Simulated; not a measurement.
input.yaml

```yaml
crystal:
  lattice:
    - [0.0, 3.3609710066, 3.3609710066]
    - [3.3609710066, 0.0, 3.3609710066]
    - [3.3609710066, 3.3609710066, 0.0]
  atoms:
    - { symbol: K, position: [0.0, 0.0, 0.0] }
hamiltonian:
  xc: blyp
  pseudopotentials:
    kind: paw
    paw:
      K: "pseudopotentials/K.paw"
basis:
  ecutwfc: 420
  fft_grid_basis: typed
kpoints:
  mp_grid: { grid: [13, 13, 13], shift: [0, 0, 0] }
magnetization:
  spin_polarized: false
scf:
  occupations: { method: fermi_dirac, width: 0.1 }
```

Output

```
Engine: dft, aarch64-unknown-linux-gnu
Pseudopotentials: kind: paw
Pseudopotential: K, paw, valence charge 9, recommended cutoff 420 eV (normal) 
Functional definition: BLYP
  parameter beta = 0.0042
  parameter a = 0.04918
  parameter b = 0.132
  parameter c = 0.2533
  parameter d = 0.349
  exchange = b88_x(beta = beta)
  correlation = lyp_c(a = a, b = b, c = c, d = d)
Crystal: 1 atoms, lattice volume = 75.932 Å³
Basis set: ecut = 420 eV, 1459 PW (Γ), exchange–correlation on 64×64×64 points (8 copies of the dense FFT grid, shifted against one another)
Bands: 9, of which v1, the nominal top of the filled ones, is band 5 counted from 1 (4 counted from 0)
Symmetry: 48 space group operations
Space group: Fm-3m (ITA 225), of the structure as read, at distance tolerance 4.2e-5 Å
k-points: 84 of 2197
Non-local potential: K, projectors of the file, l = 0: 3, l = 1: 2, l = 2: 2
PAW form: soft (Blöchl's): semilocal exchange-correlation on the pseudo side does not see the compensation charge
PAW frozen core: K, regenerated for the run's functional, and the local potential with it (the file was generated under x = pbe(κ = 0.804, μ = 0.2195149727645171), c = pbe(β = 0.06672455060314922))
PAW one-centre angular grid: K, 110 points (default); XC on 64 Gauss nodes
Initial density: superposition of atomic densities (neutral atoms: chi_scale 0, normalization atom), corrected by the library's trained network
Initial wavefunctions: pseudopotential atomic-orbital guess
Functional: x = b88, c = lyp
SCF iter   1: F=—  HF=-1543.486622 eV  |F-HF|=—  |Δ(HF+E_count)|=         —  Δρ=2.42e-3  dr2=1.99e-3  ethr=1.77e-3  ⟨swp⟩=5.0  Hψ=5504  notcnv=0
SCF iter   2: F=—  HF=-1543.486551 eV  |F-HF|=—  |Δ(HF+E_count)|=   7.07e-5  Δρ=1.39e-3  dr2=9.22e-4  ethr=2.21e-5  ⟨swp⟩=1.2  Hψ=1444  notcnv=0
SCF iter   3: F=—  HF=-1543.487166 eV  |F-HF|=—  |Δ(HF+E_count)|=   6.14e-4  Δρ=4.21e-4  dr2=1.47e-4  ethr=1.02e-5  ⟨swp⟩=2.6  Hψ=1174  notcnv=0
SCF iter   4: F=—  HF=-1543.487269 eV  |F-HF|=—  |Δ(HF+E_count)|=   1.04e-4  Δρ=1.51e-4  dr2=5.38e-5  ethr=1.63e-6  ⟨swp⟩=2.6  Hψ=1174  notcnv=0
SCF iter   5: F=—  HF=-1543.487397 eV  |F-HF|=—  |Δ(HF+E_count)|=   1.28e-4  Δρ=1.25e-4  dr2=1.22e-5  ethr=5.98e-7  ⟨swp⟩=2.9  Hψ=1089  notcnv=0
SCF iter   6: F=—  HF=-1543.487411 eV  |F-HF|=—  |Δ(HF+E_count)|=   1.39e-5  Δρ=2.12e-5  dr2=5.51e-7  ethr=1.35e-7  ⟨swp⟩=2.0  Hψ=1156  notcnv=0
SCF iter   7: F=—  HF=-1543.487414 eV  |F-HF|=—  |Δ(HF+E_count)|=   2.70e-6  Δρ=2.01e-5  dr2=3.19e-7  ethr=6.12e-9  ⟨swp⟩=2.8  Hψ=1106  notcnv=0
SCF iter   8: F=-1543.487414 eV  HF=-1543.487414 eV  |F-HF|=2.68e-9  |Δ(HF+E_count)|=   2.59e-7  Δρ=6.20e-6  dr2=2.65e-8  ethr=1.11e-9  ⟨swp⟩=1.0  Hψ=2181  notcnv=0
SCF 1 converged in 8 iterations: F = -1543.487414 eV  dr2 = 2.65e-8
SCF converged after 8 iterations
Free energy (F): -1543.487414 eV
Harris-Foulkes:  -1543.487414 eV  (|F-HF|=2.68e-9)
Internal energy: -1543.460474 eV  (E = F + TS)
E sigma→0 (E₀):  -1543.473944 eV
Entropy (-TS):   -0.026940 eV (-26.940 meV/atom)
Fermi energy:    2.058273 eV
--- Per-component energies (eV) ---
  E_band       = -141.924028
  E_kinetic    = 251.995145
  E_local      = -762.450626  (includes V_loc(G=0)·N_el)
  E_nonlocal   = 13.654487
  E_hartree    = 272.436214
  E_xc         = -132.154781
  E_vxc        = -160.661297  (∫ρ·V_xc dr)
  E_paw        = -789.183419  (= ΣΔE_a)
  E_vpaw       = -29.338722  (= ΣTr[D̂ρ^β])
  E_aug_tail   = -0.000003  (compensation charges beyond the density's cutoff)
  E_ewald      = -397.775781
  E_core_change = 0.018291  (= ΣΔE_core)
  E_smearing   = -0.026940  (= −TS)
  E_closure    = -0.000000  (closes the sum)
  Σ components = -1543.487414   (vs F -1543.487414, Δ=0.00e0)
```

Cost: the run behind this took 1.6 s (wall time) on 2 threads (processor not recorded). The program was a development build.
